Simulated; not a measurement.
**TlCl (rocksalt) under strain**

TlCl in the rocksalt structure, relaxed with r2SCAN in a PAW code. Space group Fm-3m (No. 225), cubic; a = 6.433 Å in the conventional setting, 33.27 Å³ an atom. Tl has 6 Cl at 3.22 Å; Cl has 6 Tl at 3.22 Å.

The axes x, y and z are those of this cell:
```yaml
crystal:
  lattice:
    - [0.00000, 3.21636, 3.21636]
    - [3.21636, 0.00000, 3.21636]
    - [3.21636, 3.21636, 0.00000]
  atoms:
    - { symbol: Tl, position: [0.00000, 0.00000, 0.00000] }
    - { symbol: Cl, position: [0.50000, 0.50000, 0.50000] }
```

Unstrained: PBE gives a direct gap of 2.408 eV at L. r2SCAN gives a direct gap of 2.712 eV at L. With HSE06 the gap is 3.158 eV and direct, at L. Meshes: PBE 8×8×8, r2SCAN 8×8×8, HSE06 6×6×6. Strains are changes of length per length. After each strain the atoms were relaxed again with r2SCAN within the symmetry that the strain leaves, so tilts or polar shifts that break it weren't tested; points keep the names that they have in the unstrained zone. Spin-unpolarised throughout. Whether this structure exists isn't addressed.

Changes of the least gap in eV (an overlap counts as a negative gap):

| strain | volume change (%) | space group | PBE | r2SCAN | HSE06 | G0W0@PBE (mesh) | energy rise, r2SCAN (meV/atom) |
| --- | --- | --- | --- | --- | --- | --- | --- |
| epitaxial +0.5 % in the plane normal to [111], free normal strain -0.66 % | +0.3 | R-3m | -0.019 | -0.021 | -0.019 | -0.02 | 0.1 |
| epitaxial +1.0 % in the xy plane, free normal strain -0.31 % | +1.7 | I4/mmm | +0.055 | +0.058 | +0.066 | +0.08 | 0.9 |
| uniaxial -1.0 % along [111] | -1.0 | R-3m | -0.062 | -0.067 | -0.070 | -0.08 | 0.3 |
| isotropic +2.0 % on every length | +6.1 | Fm-3m | +0.190 | +0.202 | +0.228 | +0.28 | 7.3 |
| epitaxial -2.5 % in the xy plane, free normal strain +1.10 % | -3.9 | I4/mmm | -0.159 | -0.168 | -0.186 | -0.23 | 8.1 |

Unstrained, G0W0@PBE with 277 empty bands, a screening cutoff of 150 eV and a 4×4×4 mesh gives 3.74 eV on its mesh; the band count follows the volume. G0W0 here is at a finite number of bands, screening cutoff and k mesh, not at the basis limit.

Epitaxial +0.5 % in the plane normal to [111], free normal strain -0.66 %. HSE06: the gap goes from 3.158 to 3.139 eV (-0.019 eV); it turns from direct (L) to indirect (L → L [(1/2, 1/2, 1/2)]); the L points, equivalent before, split by 21 meV, and the valence top lies at those like (0, 0, 1/2); the L points, equivalent before, split by 36 meV, and the conduction bottom lies at those like (1/2, 1/2, 1/2); least and direct gap lie within 0.04 eV, so its kind isn't settled. Stress change with r2SCAN, compression positive: xx -0.08, yy -0.08, zz -0.08, xy +0.02, xz +0.02, yz +0.02 GPa.

Epitaxial +1.0 % in the xy plane, free normal strain -0.31 %. HSE06: the gap goes from 3.158 to 3.224 eV (+0.066 eV). Stress change with r2SCAN, compression positive: xx -0.50, yy -0.50, zz -0.03 GPa.

Uniaxial -1.0 % along [111], other directions held. HSE06: the gap goes from 3.158 to 3.088 eV (-0.070 eV); it turns from direct (L) to indirect (L → L [(1/2, 1/2, 1/2)]); the L points, equivalent before, split by 19 meV, and the valence top lies at those like (0, 0, 1/2); the L points, equivalent before, split by 32 meV, and the conduction bottom lies at those like (1/2, 1/2, 1/2); least and direct gap lie within 0.04 eV, so its kind isn't settled. Stress change with r2SCAN, compression positive: xx +0.23, yy +0.23, zz +0.23 GPa.

Isotropic +2.0 % on every length. HSE06: the gap goes from 3.158 to 3.386 eV (+0.228 eV). Stress change with r2SCAN, compression positive: xx -1.14, yy -1.14, zz -1.14 GPa. For HSE06, dE_g/d ln V = 3.8 eV over this step.

Epitaxial -2.5 % in the xy plane, free normal strain +1.10 %. HSE06: the gap goes from 3.158 to 2.972 eV (-0.186 eV). Stress change with r2SCAN, compression positive: xx +1.62, yy +1.62, zz -0.04 GPa.

Spin-orbit coupling is left out; in compounds of Pb, Bi, Tl or Hg it can lower a gap by up to about 1 eV, split its edges or invert the bands.

The meshes of the hybrids are coarse, so their gaps aren't converged to the digits shown.

With a shallow d shell on the cation, G0W0 converges slowly in bands and cutoff, so these values are in doubt.

Timing: 24 timed runs behind this (inputs of 2 atoms) needed 4 s to 5.2 min of wall time each (median 42 s), on 2 threads (processor not recorded). Among them: PBE single point (6 runs), 4 to 6.2 s each; r2SCAN single point (6 runs), 8.1 to 15 s each; HSE06 single point (6 runs), 3.8 to 5.2 min each. Launch command: `dft run input.yaml --threads 2 --pin off --max-ram 2211MiB --backend cpu --events-out ev --progress --plain --runs-dir out`. Each time covers all that its run computed. The program was a development build.
